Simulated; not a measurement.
input.yaml

```yaml
crystal:
  lattice:
    - [0.0, 1.7348701647, 1.7348701647]
    - [1.7348701647, 0.0, 1.7348701647]
    - [1.7348701647, 1.7348701647, 0.0]
  atoms:
    - { symbol: Co, position: [0.0, 0.0, 0.0], spin: 1.695 }
hamiltonian:
  xc: pbesol
  pseudopotentials:
    kind: paw
    paw:
      Co: "pseudopotentials/Co.paw"
basis:
  ecutwfc: 420
  fft_grid_basis: typed
kpoints:
  mp_grid: { grid: [25, 25, 25], shift: [0, 0, 0] }
magnetization:
  spin_polarized: true
scf:
  occupations: { method: fermi_dirac, width: 0.05 }
output:
  write_density: true
  write_potential: true
  elf: true
  volumetric_format: npy
```

and its output:

```
Warning: the record states the generating functional pbe (its physics header spells it `PBE`), which answers neither for hamiltonian.xc's functional nor for the pbesol family's — results may be inconsistent (PPs are generated against a specific XC)
Engine: dft, aarch64-unknown-linux-gnu
Pseudopotentials: kind: paw
Pseudopotential: Co, paw, valence charge 17, recommended cutoff 420 eV (normal) 
Functional definition: PBEsol
  exchange = pbesol_x
  correlation = pbesol_c
Crystal: 1 atoms, lattice volume = 10.443 Å³
Basis set: ecut = 420 eV, 181 PW (Γ)
Bands: 14, of which v1, the nominal top of the filled ones, is band 9 counted from 1 (8 counted from 0)
Symmetry: 48 space group operations
Space group: Fm-3m (ITA 225), of the structure as read, at distance tolerance 2.2e-5 Å
Magnetic group: BNS 225.116 (UNI 1618), of the structure as read, at distance tolerance 2.2e-5 Å
k-points: 455 of 15625
Non-local potential: Co, projectors of the file, l = 0: 3, l = 1: 2, l = 2: 3, l = 3: 1
PAW form: soft (Blöchl's): semilocal exchange-correlation on the pseudo side does not see the compensation charge
PAW frozen core: Co, regenerated for the run's functional, and the local potential with it (the file was generated under x = pbe(κ = 0.804, μ = 0.2195149727645171), c = pbe(β = 0.06672455060314922))
PAW one-centre angular grid: Co, 590 points (default); XC on 64 Gauss nodes
Initial density: superposition of atomic densities (chi_scale 0.1, normalization cell)
Starting moments: Σ|m| = 1.695 μB on 1 of 1 site
Initial wavefunctions: pseudopotential atomic-orbital guess
Functional: x = pbesol(κ = 0.804, μ = 0.12345679012345678), c = pbesol(β = 0.046)
SCF iter   1: F=—  HF=-5092.890121 eV  |F-HF|=—  |Δ(HF+E_count)|=         —  Δρ=1.30e-1 (↑5.36e-2 ↓1.30e-1)  dr2=2.00e0  dr2_m=1.45e-1  M=1.661 μB ∫|m|=1.718 μB  β_m=0.30  ethr=3.10e-3  ⟨swp⟩=5.5  Hψ=63275  notcnv=0
Mixer restart at iter 1: flushing history
SCF iter   2: F=—  HF=-5092.112716 eV  |F-HF|=—  |Δ(HF+E_count)|=   7.77e-1  Δρ=7.10e-2 (↑7.10e-2 ↓1.70e-2)  dr2=1.54e-1  dr2_m=1.74e-1  M=1.710 μB ∫|m|=1.788 μB  β_m=0.28  ethr=3.10e-3  ⟨swp⟩=2.9  Hψ=32199  notcnv=0  defer=504
SCF iter   3: F=—  HF=-5092.411078 eV  |F-HF|=—  |Δ(HF+E_count)|=   2.98e-1  Δρ=3.61e-2 (↑3.61e-2 ↓2.31e-2)  dr2=9.99e-3  dr2_m=8.20e-2  M=1.683 μB ∫|m|=1.768 μB  β_m=0.58  ethr=9.06e-4  ⟨swp⟩=2.6  Hψ=25579  notcnv=0  defer=483
SCF iter   4: F=—  HF=-5092.935105 eV  |F-HF|=—  |Δ(HF+E_count)|=   5.24e-1  Δρ=1.32e-2 (↑1.32e-2 ↓9.56e-3)  dr2=3.35e-2  dr2_m=6.01e-4  M=1.635 μB ∫|m|=1.747 μB  β_m=0.79  ethr=5.87e-5  ⟨swp⟩=2.4  Hψ=26680  notcnv=0  defer=480
SCF iter   5: F=—  HF=-5092.975231 eV  |F-HF|=—  |Δ(HF+E_count)|=   4.01e-2  Δρ=5.96e-3 (↑5.96e-3 ↓4.10e-3)  dr2=6.23e-3  dr2_m=9.24e-5  M=1.619 μB ∫|m|=1.739 μB  β_m=0.84  ethr=5.87e-5  ⟨swp⟩=2.5  Hψ=27334  notcnv=0  defer=492
SCF iter   6: F=—  HF=-5092.976996 eV  |F-HF|=—  |Δ(HF+E_count)|=   1.77e-3  Δρ=7.86e-4 (↑4.31e-4 ↓7.86e-4)  dr2=1.01e-5  dr2_m=3.49e-5  M=1.615 μB ∫|m|=1.738 μB  β_m=0.92  ethr=3.66e-5  ⟨swp⟩=2.4  Hψ=22898  notcnv=0  defer=495
SCF iter   7: F=—  HF=-5092.977002 eV  |F-HF|=—  |Δ(HF+E_count)|=   5.70e-6  Δρ=3.53e-4 (↑3.31e-4 ↓3.53e-4)  dr2=2.86e-5  dr2_m=6.83e-8  M=1.615 μB ∫|m|=1.739 μB  β_m=0.93  ethr=5.93e-8  ⟨swp⟩=2.0  Hψ=17475  notcnv=0  defer=495
SCF iter   8: F=—  HF=-5092.977009 eV  |F-HF|=—  |Δ(HF+E_count)|=   6.72e-6  Δρ=2.56e-5 (↑2.56e-5 ↓1.98e-5)  dr2=1.09e-7  dr2_m=2.55e-9  M=1.616 μB ∫|m|=1.739 μB  β_m=0.96  ethr=5.93e-8  ⟨swp⟩=2.2  Hψ=18223  notcnv=0  defer=495
SCF iter   9: F=—  HF=-5092.977009 eV  |F-HF|=—  |Δ(HF+E_count)|=   1.43e-8  Δρ=1.69e-6 (↑1.69e-6 ↓1.59e-6)  dr2=1.88e-10  dr2_m=3.94e-11  M=1.616 μB ∫|m|=1.739 μB  β_m=0.98  ethr=6.41e-10  ⟨swp⟩=2.2  Hψ=18986  notcnv=0  defer=495
SCF iter  10: F=-5092.977009 eV  HF=-5092.977009 eV  |F-HF|=2.55e-11  |Δ(HF+E_count)|=  7.28e-11  Δρ=3.07e-7 (↑3.05e-7 ↓3.07e-7)  dr2=2.58e-11  dr2_m=1.04e-12  M=1.616 μB ∫|m|=1.739 μB  ethr=1.10e-12  ⟨swp⟩=2.8  Hψ=41397  notcnv=0
SCF 1 converged in 10 iterations: F = -5092.977009 eV  dr2 = 2.58e-11
SCF converged after 10 iterations
Magnetization: 1.6157 μB (9.3079 up, 7.6921 down)
Absolute magnetization: 1.7393 μB (∫|ρ↑−ρ↓|, with the PAW one-centre terms)
Spin contamination: 0.0214 ħ² per cell (⟨S²⟩ above its minimum at these occupations)
Per-site moments (μB) at R_I (Å): [(1.6727278683767335, 1.0120592277985139)]
Free energy (F): -5092.977009 eV
Harris-Foulkes:  -5092.977009 eV  (|F-HF|=2.55e-11)
Internal energy: -5092.967943 eV  (E = F + TS)
E sigma→0 (E₀):  -5092.972476 eV
Entropy (-TS):   -0.009066 eV (-9.066 meV/atom)
Fermi energy:    19.474977 eV
--- Per-component energies (eV) ---
  E_band       = -231.480443
  E_kinetic    = 454.814673
  E_local      = -2776.847297  (includes V_loc(G=0)·N_el)
  E_nonlocal   = 455.546603
  E_hartree    = 1163.483184
  E_xc         = -158.144636
  E_vxc        = -205.038206  (∫ρ·V_xc dr)
  E_paw        = -1482.539186  (= ΣΔE_a)
  E_vpaw       = -486.922307  (= ΣTr[D̂ρ^β])
  E_aug_tail   = 0.000062  (compensation charges beyond the density's cutoff)
  E_ewald      = -2749.469765
  E_core_change = 0.188419  (= ΣΔE_core)
  E_smearing   = -0.009066  (= −TS)
  E_closure    = 0.000000  (closes the sum)
  Σ components = -5092.977009   (vs F -5092.977009, Δ=0.00e0)
--- Band table (eV; the first three rows and the last of 910) ---
  k-point 0 ↑: bands = ["-76.3959", "-39.5718", "-39.5718", "-39.5718", "10.0628", "16.6974", "16.6974", "16.6974", "17.8683", "17.8683", "42.5125", "47.0751", "47.0751", "47.0751"]
  k-point 1 ↑: bands = ["-76.3948", "-39.5777", "-39.5726", "-39.5726", "10.1287", "16.6774", "16.7144", "16.7144", "17.8607", "17.8607", "42.4037", "46.1427", "46.9564", "46.9564"]
  k-point 2 ↑: bands = ["-76.3918", "-39.5953", "-39.5750", "-39.5750", "10.3247", "16.6208", "16.7619", "16.7619", "17.8414", "17.8414", "41.8911", "44.7377", "46.6684", "46.6684"]
  k-point 454 ↓: bands = ["-74.2823", "-37.8582", "-37.8418", "-37.7351", "16.1794", "17.1034", "17.3071", "19.6113", "20.8945", "27.6538", "28.5190", "30.7396", "32.0162", "49.4982"]
```

Time and hardware: the run behind this took 7 s of wall time on 2 threads (processor not recorded). The program was a development build.
